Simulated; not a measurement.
Level of theory: DFT PBE, scalar-relativistic, plane waves, PAW. All cells share a 420 eV cutoff and Γ-centred k meshes spaced about 0.3 Å⁻¹ or finer (0.25 for metals, 2π included). No spin polarisation.

These are static total energies at zero pressure.

Compare these two cells of SiB3, each relaxed at this level.

1.

```xyz
8
Lattice="1.3966 -4.7120 0.0000 1.3966 4.7120 0.0000 0.0000 0.0000 5.7989" Properties=species:S:1:pos:R:3 pbc="T T T"
Si    1.3966   -1.3945    1.4497
Si    1.3966    1.3945    4.3491
B     1.3966   -3.4508    1.4497
B     1.3966    3.4508    4.3491
B     1.3966    0.6211    2.2846
B     1.3966   -0.6211    3.5142
B     1.3966   -0.6211    5.1841
B     1.3966    0.6211    0.6148
```

2.

```xyz
8
Lattice="2.9267 0.0000 0.0000 -1.4633 2.5346 0.0000 0.0000 0.0000 8.6906" Properties=species:S:1:pos:R:3 pbc="T T T"
Si    0.0000    0.0000    0.0000
Si    0.0000    0.0000    4.3453
B     0.0000    1.6897    1.3526
B     1.4633    0.8449    5.6979
B     0.0000    1.6897    2.9927
B     1.4633    0.8449    7.3380
B     0.0000    1.6897    6.5180
B     1.4633    0.8449    2.1727
```

Question: Which is lower in energy, and by how much?

Answer: Cell 1 is lower, by 9 meV/atom. Cell 1 has space group Cmcm (No. 63), 9.5 Å³/atom and no gap on its mesh; cell 2 has space group P6_3/mmc (No. 194), 8.1 Å³/atom and no gap. Counting B atoms around Si (those within 1.25 times the shortest such distance or 1.15 times the sum of covalent radii), cell 1 has Si 5 and cell 2 has Si 6. Cell 1 and cell 2 both hold B–B nets. The lower one is the more open, so pressure narrows the difference. Even the lower one lies +0.40 eV/atom against the reference forms of the elements (uncorrected), so neither is stable at this level. Both come from trial cells of a structure search, whose lowest cell (R-3m, 9.2 Å³/atom) lies 102 meV/atom below the lower of the two.

For metals, differences of a few meV/atom aren't resolved. Cells relaxed within their symmetry can be saddle points. Some structure types and database cells were kept out of the candidates from the start, so a known form may be missing.

Cost: 3 of the runs behind this (PBE cell relaxation; inputs of 8 to 16 atoms) took 10 to 35 s of wall time each, on one thread of AMD EPYC 9R45 (Zen 5). Launch command: `dft run input.yaml --threads 1 --pin off --max-ram 2560MiB --backend cpu --events-out ev --progress --plain --runs-dir out`. The hosts were shared, so the times are rough. The program was a development build.
